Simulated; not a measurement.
**K3B6BrO10: 11B NMR of the central transition**

Cell: a refined structure from the COD, ions relaxed with PBE at fixed cell.

```cif
data_K3B6BrO10
_symmetry_space_group_name_H-M 'R3m:H'
_symmetry_Int_Tables_number 160
_cell_length_a 10.1153
_cell_length_b 10.1153
_cell_length_c 8.8592
_cell_angle_alpha 90.000
_cell_angle_beta 90.000
_cell_angle_gamma 120.000
loop_
_atom_site_label
_atom_site_type_symbol
_atom_site_symmetry_multiplicity
_atom_site_Wyckoff_symbol
_atom_site_fract_x
_atom_site_fract_y
_atom_site_fract_z
K K 9 b 0.8469 0.1531 0.2084
B4 B 9 b 0.0872 0.9128 0.5389
B7 B 9 b 0.3009 0.1505 0.6540
Br Br 3 a 0.0000 0.0000 0.9909
O11 O 18 c 0.2340 0.9989 0.6177
O17 O 9 b 0.1102 0.8898 0.3810
O20 O 3 a 0.0000 0.0000 0.5475
```

One atom of each set is listed; the run and its k-mesh use a cell of 20 atoms with edges of 6.54, 6.54, 6.54 Å.

All values are calculated (DFT, r2SCAN, plane waves and PAW, scalar-relativistic, 500 eV cutoff, Γ-centred 4×4×4 k-points, Fermi–Dirac smearing 0.02 eV), not measured.

11B has I = 3/2 and Q = 40.59 mb (Pyykkö 2018); at 14.1 T its Larmor frequency is ν₀ = 192.6 MHz. Only the quadrupole interaction is simulated: positions count from each site's isotropic chemical shift, and J coupling is left out, as are shift anisotropy and dipolar coupling, which fast spinning averages.

(1) What does the 11B spectrum (fast magic-angle spinning) show for each site?

Answers

(1) 

```csv
site,first shell,C_Q (MHz),η,P_Q (MHz),δ_QIS (ppm),breadth (kHz)
B4,4 O at 1.46–1.53 Å,0.630,0.17,0.633,-0.270,0.117
B7,3 O at 1.37–1.38 Å,2.55,0.06,2.56,-4.40,1.85
```

δ_QIS = −(ν_Q²/30ν₀²)[I(I+1) − 3/4](1 + η²/3) × 10⁶ ppm with ν_Q = 3|C_Q|/[2I(2I−1)]; it falls as 1/B₀² in ppm, and the breadth as 1/B₀ in kHz.

At B7 V_zz stands upright on the plane through its three neighbours (within 5°).

The largest force is 0.3 eV/Å, so the atoms aren't at the calculated equilibrium and relaxing them would move these values.

The run took 77 s of wall time (77 s of CPU time) and 0.93 GiB at its peak, on 1 thread of Arm Neoverse V2 (aarch64; 8 cores open to the job, memory cap 2.5 GiB, no GPU), a shared host with a load of 0.6 a core.
